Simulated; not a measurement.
# K2Se: settings compared

input.yaml:

```yaml
crystal:
  lattice:
    - [3.01527, 5.222595, 0.0]
    - [-3.01527, 5.222595, 0.0]
    - [0.0, 0.0, 8.276402]
  atoms:
    - { symbol: Se, position: [0.3333, 0.3334, 0.25] }
    - { symbol: Se, position: [0.6666, 0.6667, 0.75] }
    - { symbol: K, position: [0.0, 0.0, 0.0] }
    - { symbol: K, position: [0.0, 0.0, 0.5] }
    - { symbol: K, position: [0.6667, 0.6666, 0.25] }
    - { symbol: K, position: [0.3334, 0.3333, 0.75] }
  symmetry: { tolerance: 0.0003 }
kpoints:
  mp_grid: { grid: [4, 4, 2], shift: [0, 0, 0] }
magnetization:
  spin_polarized: false
scf:
  occupations: { method: fermi_dirac }
hamiltonian:
  pseudopotentials: { kind: paw }
  xc: pbe
basis:
  ecutwfc: 420
output:
  forces: true
  stress: true
  eigenvalues: true
relax:
  max_steps: 40
  cell: {}
```

The command:

```bash
dft run input.yaml --threads 1 --pin off --max-ram 2560MiB --backend cpu --events-out ev --progress --plain --runs-dir out
```

Origin of the cell: a known structure type with other elements, at an estimated volume, so it need not be a known compound.

The smearing width isn't typed, so it takes its default of 0.1 eV.

Output of this run (shortened):

```
SCF iter   1: F=—  HF=-17094.821575 eV  Δρ=5.27e-4  dr2=1.30e-3
SCF iter   2: F=—  HF=-17094.821741 eV  Δρ=2.98e-4  dr2=3.15e-4
SCF iter   3: F=—  HF=-17094.821989 eV  Δρ=6.63e-5  dr2=1.82e-5
SCF iter   4: F=—  HF=-17094.822064 eV  Δρ=1.44e-5  dr2=8.85e-7
SCF iter   5: F=-17094.822065 eV  HF=-17094.822065 eV  Δρ=4.03e-6  dr2=9.13e-8
SCF iter   6: F=-17094.822065 eV  HF=-17094.822065 eV  Δρ=1.20e-6  dr2=1.09e-8
relax step   1: F+E_penalty+E_count = -17094.822065 eV  Δ(F+E_penalty+E_count) = +0.000e0 eV  max|allowed force component| = 5.782e-19 eV/Å  Δτ_max = 0.0000 Å  P = -2.731 GPa  Ω = 260.666 Å³ […]
relax step   2: F+E_penalty+E_count = -17095.185980 eV  Δ(F+E_penalty+E_count) = -3.639e-1 eV  max|allowed force component| = 1.879e-17 eV/Å  Δτ_max = 0.0000 Å  P = -2.168 GPa  Ω = 239.191 Å³ […]
relax step   3: F+E_penalty+E_count = -17095.469212 eV  Δ(F+E_penalty+E_count) = -2.832e-1 eV  max|allowed force component| = 1.735e-18 eV/Å  Δτ_max = 0.0000 Å  P = -0.597 GPa  Ω = 209.871 Å³ […]
relax step   4: F+E_penalty+E_count = -17095.490724 eV  Δ(F+E_penalty+E_count) = -2.151e-2 eV  max|allowed force component| = 2.506e-17 eV/Å  Δτ_max = 0.0000 Å  P = +0.124 GPa  Ω = 199.774 Å³ […]
relax step   5: F+E_penalty+E_count = -17095.499936 eV  Δ(F+E_penalty+E_count) = -9.212e-3 eV  max|allowed force component| = 4.626e-18 eV/Å  Δτ_max = 0.0000 Å  P = -0.010 GPa  Ω = 199.158 Å³ […]
relax step   6: F+E_penalty+E_count = -17095.501267 eV  Δ(F+E_penalty+E_count) = -1.331e-3 eV  max|allowed force component| = 2.621e-17 eV/Å  Δτ_max = 0.0000 Å  P = -0.002 GPa  Ω = 198.134 Å³ […]
relax step   7: F+E_penalty+E_count = -17095.500592 eV  Δ(F+E_penalty+E_count) = +6.749e-4 eV  max|allowed force component| = 1.407e-17 eV/Å  Δτ_max = 0.0000 Å  P = -0.003 GPa  Ω = 198.134 Å³  stress off target by 2.40e-2 GPa […]
SCF 7 converged in 6 iterations: F = -17095.500592 eV  dr2 = 6.21e-12
basis re-selected at this cell: Δ(F+E_penalty+E_count) = +6.749e-4 eV, ΔP = -0.001 GPa vs the last step (what re-selecting the basis moved, of the pressure what is left beyond the Pulay corre […]
SCF converged after 6 iterations
Free energy (F): -17095.500592 eV
Harris-Foulkes:  -17095.500592 eV  (|F-HF|=7.28e-12)
Internal energy: -17095.500535 eV  (E = F + TS)
E sigma→0 (E₀):  -17095.500563 eV
Entropy (-TS):   -0.000057 eV (-0.010 meV/atom)
Fermi energy:    5.241396 eV
--- Per-component energies (eV) ---
  E_band       = -1231.379100
  E_kinetic    = 1254.779342
  E_local      = -7828.188420  (includes V_loc(G=0)·N_el)
  E_nonlocal   = -1141.012572
  E_hartree    = 3509.567652
  E_xc         = -750.875216
  E_vxc        = -858.314536  (∫ρ·V_xc dr)
  E_paw        = -6950.110599  (= ΣΔE_a)
  E_vpaw       = 322.223194  (= ΣTr[D̂ρ^β])
  E_aug_tail   = -0.001217  (compensation charges beyond the density's cutoff)
  E_ewald      = -5189.659504
  E_smearing   = -0.000057  (= −TS)
  Σ components = -17095.500592   (vs F -17095.500592, Δ=0.00e0)
--- Forces (eV/Å), atoms counted from 1 ---
  atom   1  Se     0.000000    -0.000000     0.000000
  atom   2  Se    -0.000000     0.000000     0.000000
  atom   3  K      0.000000    -0.000000     0.000000
  atom   4  K      0.000000    -0.000000    -0.000000
  atom   5  K      0.000000     0.000000     0.000000
  atom   6  K      0.000000     0.000000     0.000000
  max |Σ_I F_I| component: 2.66e-17 eV/Å
--- Stress (GPa, compression-positive) ---
        0.008239       0.000000       0.000000
        0.000000       0.008239       0.000000
        0.000000       0.000000      -0.024008
  P = ⅓ Tr σ = -0.0025 GPa (-0.025 kbar)
--- Relaxed structure (6 steps of the walk, 6 accepted, 1 SCFs on fresh bases) ---
  F+E_penalty+E_count = -17095.500592 eV   max|allowed force component| = 1.407e-17 eV/Å   (the final SCF, on the basis selected at the relaxed cell)
  cell:  # Å, volume = 198.1335 Å³
    - [2.753292, 4.768842, 0.0]
    - [-2.753292, 4.768842, 0.0]
    - [0.0, 0.0, 7.545060]
  atoms:
    - { symbol: Se, position: [0.333333, 0.333333, 0.25] }
    - { symbol: Se, position: [0.666667, 0.666667, 0.750000] }
    - { symbol: K, position: [0.0, 0.0, 0.0] }
    - { symbol: K, position: [0.0, 0.0, 0.5] }
    - { symbol: K, position: [0.666667, 0.666667, 0.25] }
    - { symbol: K, position: [0.333333, 0.333333, 0.750000] }
```

The same input was run again with these changes:

1. `kpoints.mp_grid.grid` [4, 4, 2] → [5, 5, 2]
2. `scf.eigensolver.kind` default → davidson; `basis.precision` default → f64
3. `scf.n_extra_bands` default → 2; `scf.occupations.width` default → 0.2; `scf.occupations.method` fermi_dirac → cold
4. `scf.occupations.method` fermi_dirac → tetrahedron_uncorrected; `scf.initial_density.chi_scale` default → 0.3

| run | end | SCF iterations | volume (Å³/atom) | max force component (eV/Å) | gap on mesh (eV) | moment (μB) | ΔE(σ→0) (meV/atom) |
| --- | --- | --- | --- | --- | --- | --- | --- |
| base | converged | 41 | 33.02 | 0.000 | 1.60 | – | 0 |
| 1 | converged | 41 | 33.02 | 0.000 | 1.60 | – | -0.14 |
| 2 | converged | 40 | 33.02 | 0.000 | 1.60 | – | 0.00 |
| 3 | converged | 45 | 33.02 | 0.000 | 1.60 | – | 0.00 |
| 4 | converged | 49 | 33.02 | 0.000 | 1.60 | – | 0.00 |

Energies are compared only where functional, datasets, charge and starting cell are the same.

Caveats of the base run: the relaxation held the start's symmetry, so the end may be a saddle point.

Run 3: wide smearing.
Run 4: forces and stress under tetrahedra may miss the slope of the energy.

The base run ran for 37 s on 1 thread of Arm Neoverse V1 (shared host), peak memory 0.47 GiB, from the program's own first density.
